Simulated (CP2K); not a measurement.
# CuO: equation of state with PBE

The system is CuO.

```
Cu O
1.0
     2.55255    0.00000    0.00000
     0.00000    2.55255    0.00000
     0.00000    0.00000    2.55255
Cu O
1 1
Cartesian
  0.0000 0.0000 0.0000
  1.2763 1.2763 1.2763
```

Measurements of this composition are mostly on another form, of space group No. 15.

```yaml
Program: CP2K 2026.2
Task: equation of state
Functional: PBE
Potentials_or_basis: POTENTIAL_UZH Cu GTH-PBE-q11, O GTH-PBE-q6; TZVP-MOLOPT-PBE-GTH basis
Density_cutoff: 8163 eV
k_mesh: 10 × 10 × 10
Occupations: fermi-dirac, width 0.05 eV
Spin: no spin polarisation
SCF_solver: diagonalisation with k points
Quickstep_method: GPW
EPS_DEFAULT: 1.0E-10
EPS_SCF: 1.0E-6
MAX_SCF: 100
SCF_GUESS: ATOMIC
k_points_reduced_by_the_point_group: yes
Mesh_centred_on_Gamma: yes
CHOLESKY: OFF
EPS_EIGVAL: 1.0E-7
MIXING_METHOD: BROYDEN_MIXING
MIXING_ALPHA: 0.4
NBUFFER: 8
NGRIDS: 4
Basis_sets: Cu TZVP-MOLOPT-PBE-GTH-q11, O TZVP-MOLOPT-PBE-GTH-q6
Potentials: Cu GTH-PBE-q11 of POTENTIAL_UZH, O GTH-PBE-q6 of POTENTIAL_UZH
ADDED_MOS: "[13]"
REL_CUTOFF_Ry: 60 Ry
MIXING_BETA_1/bohr: 1.5 1/bohr
CUTOFF_of_the_grids: 600 Ry
```

```yaml
Equilibrium_volume: "9.26 Å³/atom (rough: see the caveat)"
Bulk_modulus: 173 GPa (rough)
```

Energy against volume, from the lowest point:
| volume (Å³/atom) | energy (meV/atom) |
| --- | --- |
| 7.817 | 154.86 |
| 7.983 | 113.36 |
| 8.149 | 79.02 |
| 8.316 | 51.13 |
| 8.482 | 29.03 |
| 8.648 | 12.16 |
| 8.815 | 0.00 |

All runs of the series together: 12 min on 2 threads of Arm Neoverse V2, on a shared host.

Caveat: the minimum lies near or beyond the end of the volumes run; the basis of atomic orbitals isn't converged, which shifts pressures, moduli and gaps; the run has no spin polarisation.
